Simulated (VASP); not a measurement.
The system is ZrBr3.

```
CELL_PARAMETERS angstrom
5.80153 0.00000 0.00000
-2.90076 5.02427 0.00000
0.00000 0.00000 4.46999
ATOMIC_POSITIONS crystal
Zr 0.00000 0.00000 0.00000
Br 0.33333 0.66667 0.00000
Br 0.66667 0.33333 0.00000
Br 0.00000 0.00000 0.50000
```

The cell was built by a generator and needn't be a form met in nature.

| Property | Result |
| --- | --- |
| Program | VASP 6.6.1 |
| Task | relaxation of cell and atoms |
| Functional | PBE |
| Potentials or basis | VASP PAW PBE potentials, release 64 (Zr_sv, Br) |
| Cutoff | 520 eV |
| k mesh | 3 × 3 × 4 |
| Occupations | gaussian, width 0.15 eV |
| Spin | no spin polarisation |

At the start: pressure 6.5 GPa; volume 32.57 Å³/atom.

Question: How do energy, volume and symmetry change on relaxing?

Answer: Over 5 steps the energy falls by 629.2 meV/atom and the volume is 30.41 Å³/atom (-6.6 %); space group P6/mmm (No. 191, to 0.05 Å).

The path:
| step | energy change (eV) | largest force (eV/Å) | pressure (GPa) | volume (Å³) |
| --- | --- | --- | --- | --- |
| 1 | 0.0000 | 0.0000 | 6.51 | 130.29 |
| 2 | -1.7383 | 0.0000 | -5.77 | 149.60 |
| 3 | -2.0846 | 0.0000 | -4.81 | 142.07 |
| 4 | -2.5044 | 0.0000 | -1.18 | 124.57 |
| 5 | -2.5166 | 0.0000 | -0.14 | 121.64 |

Final structure:
```
CELL_PARAMETERS angstrom
5.16447 0.00000 0.00000
-2.58224 4.47256 0.00000
0.00000 0.00000 5.26615
ATOMIC_POSITIONS crystal
Zr 0.00000 0.00000 0.00000
Br 0.33333 0.66667 0.00000
Br 0.66667 0.33333 0.00000
Br 0.00000 0.00000 0.50000
```

Caveat: the k mesh is coarse (spacing up to 0.42 Å⁻¹), so the values aren't converged; an odd number of electrons without spin polarisation forces a metal; a magnetic or distorted state may lie lower.

Run time: the PBE cell relaxation behind this (4 atoms in its input) took 35 s of wall time on one MPI rank of Intel Xeon 6975P-C (Granite Rapids). Launch command: `mpirun -np 1 vasp_std > vasp.out`. The host was shared, so the time is rough.
